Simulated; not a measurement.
Ge started on a Li site and a Li vacancy, 6.94 Å apart on the ideal sites in rocksalt LiF, 63 atoms, charge +1

All numbers come from an electronic-structure code (PAW, plane waves, no spin–orbit coupling) at the single k point (¼, ¼, ¼) without its symmetry partners. The atoms were relaxed with PBEsol in a fixed cell; other functionals are single points on those atoms unless said otherwise. The valence top and gap of the host come from its small cell on a dense mesh, with the band extrema sought between the mesh points, lined up by the mean potential, PBEsol gap 9.05 eV, r²SCAN gap 10.20 eV. The charge correction uses an assumed dielectric constant of 9.0.

Cell: a = 8.015 Å, b = 8.015 Å, c = 8.015 Å, α = 90.00°, β = 90.00°, γ = 90.00°.

Nearest atoms after relaxation, from the placed atom (for vacancies from the middle of the vacant sites): F at 1.98 Å, F at 1.98 Å, F at 1.98 Å, F at 1.98 Å, F at 1.98 Å, F at 1.98 Å, Li at 3.02 Å, Li at 3.02 Å.

Chemical potentials μ are those of reference phases of the elements at zero temperature by the same functional (the usual solids, diamond for C, grey Sn, and the molecules H2, N2, O2, F2, Cl2, Br2 and S8).

```tsv
functional	E(defect) − E(host) − Σ nμ + q·E_VBM (eV)	monopole (eV)	alignment (eV)	formation energy at E_F = VBM (eV)	moment (μB)	wall time, shared host
PBEsol	4.47	0.28	0.09	4.84	1.0	15 s on NVIDIA GB300 (relaxation)
```

**Question.** Estimate the formation energy and moment that r²SCAN gives on these atoms.

**Answer.** 5.26 eV at E_F = VBM (4.88 eV before the monopole term 0.28 eV and the alignment 0.10 eV), moment 1.0 μB.

**Question.** How does the monopole term follow by hand for this cubic cell?

**Answer.** q²·α·e²/(4πε₀)/(2εL) with the Madelung constant α = 2.837 and e²/4πε₀ = 14.40 eV·Å: 1 × 2.837 × 14.40 / (2 × 9.0 × 8.015) = 0.28 eV.

r²SCAN one-electron levels near the gap (the ten most localised at most), from the host's valence top, not corrected for the charge's images:

| level (eV) | spin | filling | atoms sharing it | element of the atom with most weight |
| --- | --- | --- | --- | --- |
| 0.44 | up | 1.00 | 8.0 | F |
| 0.44 | up | 1.00 | 8.0 | F |
| 0.44 | down | 1.00 | 8.1 | F |
| 3.80 | up | 1.00 | 5.1 | Ge |
| 4.83 | down | 0.00 | 5.0 | Ge |
| 9.55 | up | 0.00 | 6.7 | Ge |
| 9.59 | up | 0.00 | 6.1 | Ge |
| 9.59 | up | 0.00 | 6.1 | Ge |
| 10.23 | down | 0.00 | 8.0 | Ge |
| 10.24 | down | 0.00 | 8.0 | Ge |

All elements are taken at their own reference at once; growth conditions shift these energies, within the limits that competing phases set.

One k point and a cell of this size can leave errors of several tenths of an eV in such numbers.
